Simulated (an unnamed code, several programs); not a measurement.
BN in the rocksalt structure, relaxed with r2SCAN in the unnamed code (plane waves, PAW): it is cubic, Fm-3m (No. 225); a = 3.492 Å in the conventional setting, 5.32 Å³ an atom. Around B lie 6 N at 1.75 Å; around N lie 6 B at 1.75 Å. The cell was then scaled with its shape and fractional coordinates held. Note: simulated data, non-magnetic, for a generated structure that need not be the stable one.

```csv
V (Å³/atom),E (meV/atom)
5.002,26.27
5.321,0.00
5.481,5.63
5.640,21.53
```

(1) Pass a cubic E = c₀ + c₁u + c₂u² + c₃u³, with u = V − 5.361 Å³, through these points.

(2) Where is the minimum, and what bulk modulus follows?

(3) Predict the energy and the pressure at the withheld volume, 5.161 Å³.

## Answers

(1) c₀ = 0.34, c₁ = +17.774, c₂ = 226.925, c₃ = -66.1588 (meV and Å³).

(2) dE/du = 0 at u = -0.039, so V₀ = 5.32 Å³. B = V₀ d²E/dV² = 5.32 × (2c₂ + 6c₃u) = 5.32 × 469.139 = 2497 meV/Å³, and 1 meV/Å³ is 0.16022 GPa: 400 GPa. A third-order Birch-Murnaghan fit to all five points gives 5.32 Å³ and 397 GPa.

(3) With u = -0.200: E ≈ 6.39 meV and P = −dE/dV ≈ +12.97 GPa. The run gives 6.25 meV and, from its stress, +12.85 GPa.

Run times: 5 of the runs behind this (r2SCAN single point; inputs of 2 atoms) took 0.65 to 0.72 s of wall time each (median 0.67 s), on 2 threads of Arm Neoverse V1. The hosts were shared, so the times are rough. The unnamed code was a development build.
